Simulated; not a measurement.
# ThSb (rocksalt): a short molecular-dynamics run

Aim: set a supercell of ThSb (rocksalt) with 16 atoms in motion for 30 steps of 1.5 fs under a Langevin thermostat at 300 K, and follow temperature, energy and positions.

Method: DFT PBE, scalar-relativistic, plane waves, PAW.

## 1. Starting point

The cell holds 16 atoms (Sb8Th8): a = 9.010 Å, b = 9.010 Å, c = 9.010 Å, α = 60.00°, β = 60.00°, γ = 60.00°.

As a file:

```xyz
16
Lattice="0.0000 6.3709 6.3709 6.3709 0.0000 6.3709 6.3709 6.3709 0.0000" Properties=species:S:1:pos:R:3 pbc="T T T"
Th    3.1854    3.1854    3.1854
Sb    0.0000    0.0000    0.0000
Th    6.3709    6.3709    3.1854
Sb    3.1854    3.1854    0.0000
Th    6.3709    3.1854    6.3709
Sb    3.1854    0.0000    3.1854
Th    9.5563    6.3709    6.3709
Sb    6.3709    3.1854    3.1854
Th    3.1854    6.3709    6.3709
Sb    0.0000    3.1854    3.1854
Th    6.3709    9.5563    6.3709
Sb    3.1854    6.3709    3.1854
Th    6.3709    6.3709    9.5563
Sb    3.1854    3.1854    6.3709
Th    9.5563    9.5563    9.5563
Sb    6.3709    6.3709    6.3709
```

The cell is a 2×2×2 repeat of the one that an earlier session relaxed at this level (32.322 Å³/atom, 0.01 GPa).

## 2. Molecular dynamics

input.yaml reads:

```yaml
crystal:
  lattice:
    - [0.0, 6.3708612084, 6.3708612084]
    - [6.3708612084, 0.0, 6.3708612084]
    - [6.3708612084, 6.3708612084, 0.0]
  atoms:
    - { symbol: Th, position: [0.25, 0.25, 0.25] }
    - { symbol: Sb, position: [0.0, 0.0, 0.0] }
    - { symbol: Th, position: [0.25, 0.25, 0.75] }
    - { symbol: Sb, position: [0.0, 0.0, 0.5] }
    - { symbol: Th, position: [0.25, 0.75, 0.25] }
    - { symbol: Sb, position: [0.0, 0.5, 0.0] }
    - { symbol: Th, position: [0.25, 0.75, 0.75] }
    - { symbol: Sb, position: [0.0, 0.5, 0.5] }
    - { symbol: Th, position: [0.75, 0.25, 0.25] }
    - { symbol: Sb, position: [0.5, 0.0, 0.0] }
    - { symbol: Th, position: [0.75, 0.25, 0.75] }
    - { symbol: Sb, position: [0.5, 0.0, 0.5] }
    - { symbol: Th, position: [0.75, 0.75, 0.25] }
    - { symbol: Sb, position: [0.5, 0.5, 0.0] }
    - { symbol: Th, position: [0.75, 0.75, 0.75] }
    - { symbol: Sb, position: [0.5, 0.5, 0.5] }
basis:
  ecutwfc: 420
  ecutrho_ratio: 4
kpoints:
  mp_grid: { grid: [2, 2, 2] }
hamiltonian:
  xc: pbe
scf:
  occupations: { method: gaussian, width: 0.05 }
output:
  forces: true
  stress: true
  eigenvalues: true
md:
  timestep: 1.5
  n_steps: 30
  ensemble: nvt_langevin
  temperature: 300
  initial_velocities: maxwell_boltzmann
  seed: 303346
```

On the command line:

```bash
$ dft run input.yaml --threads 8 --pin off --max-ram 12288MiB --backend cpu --events-out ev --progress --plain --runs-dir out
```

Standard output, shortened:

```text
Warning: md: disabling space-group detection — thermal motion breaks the input geometry's symmetry, so no spatial operation reduces the k-mesh or symmetrises the density; time reversal is kept, so that k and −k are solved as one point where they differ and the mesh holds both, and exact [...]
Warning: output.stress: scf.convergence.dr2_threshold = 1.6e-8 eV (the default of an md: trajectory) is looser than the 1.6e-9 eV advised for a printed stress (1e-10 eV for each atom of the cell: 16). What an SCF threshold leaves in a stress goes as its square root, and in the free energy [...]
Warning: RAYON_NUM_THREADS=8 ignored (pool sized by the plan → 8); use --threads N
[...]
Pseudopotentials: kind: paw
Pseudopotential: Th, paw, valence charge 12, recommended cutoff 420 eV (normal), Th.paw
Pseudopotential: Sb, paw, valence charge 15, recommended cutoff 420 eV (normal), Sb.paw
Functional definition: PBE
[...]
Crystal: 16 atoms, lattice volume = 517.159 Å³
Basis set: ecut = 420 eV, 10081 PW (Γ), exchange–correlation on 128×128×128 points (8 copies of the dense FFT grid, shifted against one another)
Bands: 130, of which v1, the nominal top of the filled ones, is band 108 counted from 1 (107 counted from 0)
Symmetry: 1 space group operations
k-points: 8
[...]
SCF iter   1: F=—  HF=-157759.932573 eV  |F-HF|=—  |Δ(HF+E_count)|=         —  Δρ=9.88e-4  dr2=4.79e-3  ethr=1.77e-3  ⟨swp⟩=7.6  Hψ=4261  notcnv=0
[...]
md step     0: t =     0.00 fs  T =   281.2 K  F+E_penalty+E_count = -157759.92706961 eV  E_kin = 0.581670 eV  P_inst = -0.0122 GPa  (8 SCF iters)
[...]
md step     4: t =     6.00 fs  T =   286.6 K  F+E_penalty+E_count = -157759.91734950 eV  E_kin = 0.592704 eV  P_inst = -0.0010 GPa  (6 SCF iters)
[...]
md step     8: t =    12.00 fs  T =   290.1 K  F+E_penalty+E_count = -157759.89082905 eV  E_kin = 0.599943 eV  P_inst = 0.0254 GPa  (5 SCF iters)
[...]
md step    12: t =    18.00 fs  T =   228.5 K  F+E_penalty+E_count = -157759.84846310 eV  E_kin = 0.472600 eV  P_inst = 0.0392 GPa  (4 SCF iters)
[...]
md step    15: t =    22.50 fs  T =   224.7 K  F+E_penalty+E_count = -157759.81049676 eV  E_kin = 0.464789 eV  P_inst = 0.0743 GPa  (5 SCF iters)
md step    16: t =    24.00 fs  T =   223.2 K  F+E_penalty+E_count = -157759.79718944 eV  E_kin = 0.461663 eV  P_inst = 0.0868 GPa  (4 SCF iters)
```

## 3. The output, continued: molecular dynamics, nvt_langevin, 300 K

The log, continued, shortened:

```text
md step    17: t =    25.50 fs  T =   213.7 K  F+E_penalty+E_count = -157759.78343139 eV  E_kin = 0.441889 eV  P_inst = 0.0963 GPa  (4 SCF iters)
[...]
md step    20: t =    30.00 fs  T =   210.3 K  F+E_penalty+E_count = -157759.74273555 eV  E_kin = 0.434953 eV  P_inst = 0.1349 GPa  (6 SCF iters)
[...]
md step    23: t =    34.50 fs  T =   224.1 K  F+E_penalty+E_count = -157759.70088527 eV  E_kin = 0.463398 eV  P_inst = 0.1816 GPa  (4 SCF iters)
[...]
md step    26: t =    39.00 fs  T =   209.7 K  F+E_penalty+E_count = -157759.65634179 eV  E_kin = 0.433663 eV  P_inst = 0.2187 GPa  (4 SCF iters)
[...]
md step    29: t =    43.50 fs  T =   182.9 K  F+E_penalty+E_count = -157759.61496780 eV  E_kin = 0.378213 eV  P_inst = 0.2474 GPa  (4 SCF iters)
[...]
E sigma→0 (E₀):  -157759.596414 eV
Entropy (-TS):   -0.010930 eV (-0.683 meV/atom)
Fermi energy:    12.463416 eV
[...]
--- Forces (eV/Å), atoms counted from 1 ---
  atom   1  Th    -0.49638763     0.41348065     0.51375538
  atom   2  Sb    -0.19790511     0.28439019     0.35196394
  atom   3  Th     0.19284851     0.11369383    -0.03420047
  atom   4  Sb     0.04298664    -0.18346283    -0.24765416
  atom   5  Th    -0.49629589    -0.12035657    -0.02036159
  atom   6  Sb     0.07834158    -0.34671095    -0.46842647
  atom   7  Th     0.38783399     0.23680052     0.97416016
  atom   8  Sb    -0.05693630     0.17992970    -0.02758348
[...]
--- Stress (GPa, compression-positive) ---
        0.131685       0.007280       0.009946
        0.007280      -0.011815      -0.015237
        0.009946      -0.015237       0.426059
  P = ⅓ Tr σ = 0.1820 GPa (1.820 kbar)
--- Band table (eV; the first three rows and the last of 8) ---
[...]
--- MD trajectory: 30 steps, t = 0.0 → 45.0 fs ---
  final state: T = 179.8 K   F+E_penalty+E_count = -157759.60187923 eV   E_kin = 0.371865 eV
```

Run time: 2.5 min. Hardware: 8 threads of Arm Neoverse V2, shared host; peak memory 3 GiB.

## 4. The trajectory

The trajectory, every 2 steps (energies from step 0); msd is the mean square displacement from the start, the centre of mass held:

```
time (fs)  T (K)  potential energy change (meV/atom)  pressure (GPa)  msd Sb (Å²)  msd Th (Å²)
      0.0    281                                 0.0             0.0        0.000        0.000
      3.0    277                                 0.2             0.0        0.000        0.000
      6.0    287                                 0.6             0.0        0.000        0.000
      9.0    252                                 1.3             0.0        0.000        0.000
     12.0    290                                 2.3             0.0        0.001        0.000
     15.0    243                                 3.5             0.0        0.001        0.001
     18.0    229                                 4.9             0.0        0.002        0.001
     21.0    222                                 6.5             0.1        0.002        0.001
     24.0    223                                 8.1             0.1        0.002        0.002
     27.0    207                                 9.8             0.1        0.003        0.002
     30.0    210                                11.5             0.1        0.003        0.002
     33.0    224                                13.3             0.2        0.004        0.003
     36.0    228                                15.0             0.2        0.004        0.003
     39.0    210                                16.9             0.2        0.005        0.004
     42.0    191                                18.7             0.2        0.005        0.004
     45.0    180                                20.3             0.3        0.005        0.005
```

time (fs), T (K) and a bar:
```
      0.0        281 ###########################
      1.5        291 ##############################
      4.5        283 ############################
      6.0        287 #############################
      7.5        258 #####################
     10.5        264 #######################
     12.0        290 ##############################
     13.5        261 ######################
     15.0        243 #################
     18.0        229 #############
     19.5        231 ##############
     21.0        222 ###########
     24.0        223 ############
     25.5        214 #########
     27.0        207 #######
     30.0        210 ########
     31.5        200 ######
     33.0        224 ############
     34.5        224 ############
     37.5        219 ##########
     39.0        210 ########
     40.5        192 ###
     43.5        183 #
     45.0        180
```

Pair distribution over the second half of the run:

```
r (Å)  g Th–Sb
 0.68     0.00
 0.84     0.00
 1.00     0.00
 1.16     0.00
 1.32     0.00
 1.48     0.00
 1.64     0.00
 1.80     0.00
 1.96     0.00
 2.12     0.00
 2.28     0.00
 2.44     0.00
 2.60     0.00
 2.76     0.00
 2.92     0.00
 3.08     7.05
 3.24    11.35
 3.40     0.61
 3.56     0.00
```

First peaks of g(r) (not always the tallest), and, where a minimum follows, the mean number of second-named atoms round a first-named one up to the next minimum:

```
 pair  peak (Å)  height  minimum (Å)  neighbours
Th–Sb      3.16    14.4            -           -
```

## 5. Snapshots as a file

Positions (Å) and forces (eV/Å):

```xyz
16
Lattice="0.000 6.371 6.371 6.371 0.000 6.371 6.371 6.371 0.000" Properties=species:S:1:pos:R:3:forces:R:3 pbc="T T T" time_fs=7.5 T=258 dE=0.0149
Th    3.197    3.179    3.176   -0.122    0.065    0.115
Sb    0.012   -0.020   -0.015   -0.083    0.119    0.083
Th    6.366    6.364    3.188    0.010    0.007   -0.029
Sb    3.176    3.198    0.004    0.076   -0.068   -0.065
Th    6.378    3.185    6.369   -0.107   -0.027    0.036
Sb    3.176    0.006    3.192    0.077   -0.059   -0.072
Th    9.546    6.371    6.358    0.099    0.042    0.156
Sb    6.368    3.179    3.192    0.046    0.059   -0.020
Th    3.195    6.376    6.374   -0.005    0.017    0.066
Sb   -0.018    3.180    3.186    0.162    0.044    0.014
Th    6.368    9.548    6.382   -0.052    0.015   -0.036
Sb    3.191    6.375    3.205   -0.022   -0.060   -0.161
Th    6.380    6.383    9.548   -0.069   -0.097    0.025
Sb    3.173    3.190    6.386    0.100   -0.012   -0.157
Th    9.557    9.554    9.550   -0.076    0.044    0.103
Sb    6.377    6.378    6.376   -0.035   -0.088   -0.060
16
Lattice="0.000 6.371 6.371 6.371 0.000 6.371 6.371 6.371 0.000" Properties=species:S:1:pos:R:3:forces:R:3 pbc="T T T" time_fs=15.0 T=243 dE=0.0560
Th    3.206    3.169    3.168   -0.218    0.152    0.236
Sb    0.025   -0.036   -0.021   -0.171    0.208    0.111
Th    6.359    6.357    3.193    0.032    0.040   -0.048
Sb    3.172    3.210    0.007    0.127   -0.158   -0.109
Th    6.386    3.185    6.370   -0.205   -0.057    0.056
Sb    3.167    0.012    3.196    0.149   -0.123   -0.131
Th    9.538    6.367    6.343    0.194    0.120    0.311
Sb    6.371    3.178    3.199    0.030    0.071   -0.025
Th    3.201    6.379    6.378   -0.002    0.046    0.116
Sb   -0.037    3.176    3.185    0.315    0.069    0.047
Th    6.368    9.539    6.394   -0.105    0.040   -0.088
Sb    3.193    6.376    3.222   -0.038   -0.097   -0.304
Th    6.389    6.392    9.540   -0.144   -0.166    0.097
Sb    3.161    3.193    6.407    0.210   -0.044   -0.354
Th    9.553    9.555    9.545   -0.106    0.054    0.217
Sb    6.381    6.382    6.384   -0.066   -0.153   -0.131
16
Lattice="0.000 6.371 6.371 6.371 0.000 6.371 6.371 6.371 0.000" Properties=species:S:1:pos:R:3:forces:R:3 pbc="T T T" time_fs=22.5 T=225 dE=0.1166
Th    3.216    3.159    3.160   -0.297    0.236    0.348
Sb    0.030   -0.046   -0.025   -0.211    0.266    0.136
Th    6.350    6.354    3.198    0.060    0.047   -0.060
Sb    3.177    3.220    0.011    0.114   -0.232   -0.153
Th    6.396    3.188    6.374   -0.289   -0.093    0.059
Sb    3.159    0.018    3.201    0.184   -0.201   -0.211
Th    9.529    6.364    6.328    0.271    0.187    0.476
Sb    6.375    3.176    3.206   -0.001    0.091   -0.024
Th    3.207    6.379    6.378   -0.028    0.082    0.220
Sb   -0.051    3.170    3.183    0.417    0.105    0.091
Th    6.367    9.532    6.406   -0.125    0.086   -0.144
Sb    3.192    6.374    3.244   -0.047   -0.125   -0.492
Th    6.394    6.397    9.534   -0.187   -0.224    0.180
Sb    3.149    3.198    6.426    0.324   -0.087   -0.513
Th    9.547    9.553    9.544   -0.097    0.077    0.305
Sb    6.383    6.386    6.394   -0.088   -0.216   -0.217
16
Lattice="0.000 6.371 6.371 6.371 0.000 6.371 6.371 6.371 0.000" Properties=species:S:1:pos:R:3:forces:R:3 pbc="T T T" time_fs=30.0 T=210 dE=0.1843
Th    3.228    3.154    3.153   -0.380    0.289    0.448
Sb    0.027   -0.050   -0.035   -0.209    0.275    0.210
Th    6.341    6.350    3.199    0.102    0.061   -0.062
Sb    3.180    3.222    0.017    0.107   -0.237   -0.215
Th    6.407    3.193    6.380   -0.376   -0.115    0.053
Sb    3.157    0.021    3.209    0.174   -0.244   -0.311
Th    9.519    6.362    6.313    0.334    0.238    0.649
Sb    6.378    3.171    3.214   -0.011    0.134   -0.022
Th    3.210    6.382    6.380   -0.055    0.090    0.312
Sb   -0.058    3.170    3.181    0.469    0.092    0.147
Th    6.362    9.522    6.419   -0.118    0.180   -0.206
Sb    3.190    6.375    3.266   -0.050   -0.154   -0.660
Th    6.396    6.399    9.533   -0.209   -0.262    0.213
Sb    3.138    3.208    6.437    0.408   -0.154   -0.611
Th    9.540    9.550    9.545   -0.062    0.101    0.363
Sb    6.385    6.393    6.405   -0.122   -0.295   -0.309
16
Lattice="0.000 6.371 6.371 6.371 0.000 6.371 6.371 6.371 0.000" Properties=species:S:1:pos:R:3:forces:R:3 pbc="T T T" time_fs=37.5 T=219 dE=0.2558
Th    3.241    3.148    3.149   -0.445    0.345    0.515
Sb    0.023   -0.053   -0.044   -0.210    0.276    0.297
Th    6.331    6.350    3.197    0.142    0.084   -0.035
Sb    3.186    3.223    0.022    0.073   -0.216   -0.271
Th    6.418    3.196    6.387   -0.443   -0.113    0.021
Sb    3.158    0.023    3.213    0.133   -0.295   -0.391
Th    9.510    6.366    6.294    0.368    0.243    0.819
Sb    6.383    3.168    3.222   -0.031    0.151   -0.021
Th    3.211    6.385    6.388   -0.092    0.099    0.354
Sb   -0.060    3.175    3.176    0.485    0.030    0.231
Th    6.355    9.514    6.431   -0.081    0.283   -0.267
Sb    3.183    6.374    3.286   -0.014   -0.189   -0.793
Th    6.397    6.396    9.536   -0.231   -0.237    0.226
Sb    3.129    3.216    6.443    0.467   -0.200   -0.669
Th    9.534    9.544    9.542   -0.013    0.139    0.414
Sb    6.380    6.403    6.420   -0.108   -0.401   -0.429
16
Lattice="0.000 6.371 6.371 6.371 0.000 6.371 6.371 6.371 0.000" Properties=species:S:1:pos:R:3:forces:R:3 pbc="T T T" time_fs=45.0 T=180 dE=0.3252
Th    3.250    3.138    3.149   -0.496    0.413    0.514
Sb    0.019   -0.056   -0.048   -0.198    0.284    0.352
Th    6.319    6.348    3.198    0.193    0.114   -0.034
Sb    3.192    3.224    0.019    0.043   -0.183   -0.248
Th    6.427    3.200    6.394   -0.496   -0.120   -0.020
Sb    3.159    0.023    3.217    0.078   -0.347   -0.468
Th    9.503    6.371    6.278    0.388    0.237    0.974
Sb    6.388    3.164    3.231   -0.057    0.180   -0.028
Th    3.214    6.389    6.397   -0.138    0.090    0.379
Sb   -0.063    3.183    3.169    0.502   -0.047    0.319
Th    6.353    9.505    6.441   -0.072    0.384   -0.315
Sb    3.173    6.372    3.305    0.035   -0.223   -0.903
Th    6.398    6.395    9.540   -0.257   -0.220    0.232
Sb    3.121    3.223    6.442    0.529   -0.230   -0.665
Th    9.529    9.536    9.542    0.032    0.173    0.402
Sb    6.376    6.412    6.429   -0.086   -0.506   -0.490
```

## 6. Results

| quantity | value |
| --- | --- |
| length | 30 steps of 1.5 fs |
| temperature, first and last step | 281 and 180 K |
| temperature, second half | mean 207 K, from 180 to 228 K |
| potential energy, second half | +14 meV/atom from the start |
| mean square displacement, second half | Sb 0.004, Th 0.003 Å² |

**Reading.** Against a set 300 K the second half averages 207 K with a spread of 16 K (in equilibrium 16 atoms would scatter by about 61 K, over a far longer run); 14 meV/atom has gone into potential energy, and a thermostat that acts over some 100 fs has not made it up in 45 fs. No atom gets farther than 0.11 Å from its start, with the drift of the whole removed, against a typical distance of 3.2 Å between sites at the start. 45 fs on 16 atoms is far too short and small for converged averages. Spin–orbit coupling is left out, though the cell holds Th; in elements this heavy it can shift levels and gaps by tenths of an eV. The k-mesh is coarse, so small energy differences aren't converged.
